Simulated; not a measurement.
## BiSb: the change of energy less free atoms and pressure with volume scale

All results are calculated. Periodic Kohn-Sham DFT of a crystal at fixed atoms, scaled to volume_scale times the given cell; pressure positive in compression, energy less spherical unpolarised free atoms, largest_vzz the field gradient of largest size among the nuclei.

The cell before it is scaled or strained (space group F-43m, No. 216):
```
CELL_PARAMETERS angstrom
0.00000 3.56910 3.56910
3.56910 0.00000 3.56910
3.56910 3.56910 0.00000
ATOMIC_POSITIONS crystal
Sb 0.00000 0.00000 0.00000
Bi 0.25000 0.25000 0.25000
```

Settings of every row: method all-electron LAPW; functional PBE; relativity scalar; k mesh 10x10x10; filling fermi-dirac; smearing width 0.08 eV; basis error target 1 meV/atom; nucleus gaussian.

Atom start moment: 0 on all atoms.

Limits: no spin-orbit coupling on heavy atoms; the cell comes from a prototype or a list of computed structures and needn't be the stable phase.

```csv
row,volume scale,V (Å³/atom),energy less free atoms (eV/atom),pressure (GPa)
1,0.95,43.192,-3.7653,1.812
2,0.975,44.328,-3.7748,0.878
3,1,45.467,-3.778,0.059
4,1.025,46.602,-3.7758,-0.66
5,1.05,47.738,?,?
```

Question: what energy less free atoms and pressure should row 5 give?

Worked fit of energy less free atoms. Take u = (V_r/V)^(2/3) − 1 with V_r = 44.898 Å³ an atom, which is twice the finite (Eulerian) strain; such expansions in the strain, on which the Birch-Murnaghan equation of state is built, carry the rest volume and the bulk modulus. The shown rows have u = 0.02616, 0.00855, -0.00836, -0.02453. Least squares give energy less free atoms = −3.77713 + 0.1905 × u + 9.998 × u² eV/atom; a straight line predicts inner rows, each left out in turn, worse (root mean square 0.0041 against 5.9e-05 eV/atom). All shown rows lie on it to the printed digit. Its lowest point lies at u = -0.0095, or V = 45.55 Å³ an atom, and the curvature there gives the bulk modulus at fixed shape and fractions, B = (4/9)(1 + u)² E″(u)/V = 30.7 GPa. The withheld row has u = -0.04006, so the fit gives −3.77713 + 0.1905 × (-0.04006) + 9.998 × (-0.04006)² = -3.7687 eV/atom.

The calculation gave -3.7688 eV/atom. The fit lies 0.0001 eV/atom (0.79 % of the column's range) above it, one unit of the last digit. This row lies beyond the range of the fit.

Worked fit of pressure. Take u = (V_r/V)^(2/3) − 1 with V_r = 44.898 Å³ an atom, which is twice the finite (Eulerian) strain; such expansions in the strain, on which the Birch-Murnaghan equation of state is built, carry the rest volume and the bulk modulus. The shown rows have u = 0.02616, 0.00855, -0.00836, -0.02453. Least squares give pressure = 0.4548 + 48.545 × u + 127.02 × u² GPa; a straight line predicts inner rows, each left out in turn, worse (root mean square 0.052 against 0.0026 GPa). The rows lie off it by 0.000, -0.001, 0.001, 0.000. The pressure vanishes at u = -0.0096, or V = 45.55 Å³ an atom, and there the bulk modulus at fixed shape and fractions is B = −V dP/dV = (2/3)(1 + u) dP/du = 30.4 GPa. The withheld row has u = -0.04006, so the fit gives 0.4548 + 48.545 × (-0.04006) + 127.02 × (-0.04006)² = -1.286 GPa.

The calculation gave -1.291 GPa. The fit lies 0.005 GPa (0.16 % of the column's range) above it; its largest miss of a shown row is 0.001 GPa. This row lies beyond the range of the fit.

Cost: 5 timed runs behind this (inputs of 2 atoms) took 37 to 50 s of wall time each (median 40 s), on one thread (processor not recorded). The program was a development build.
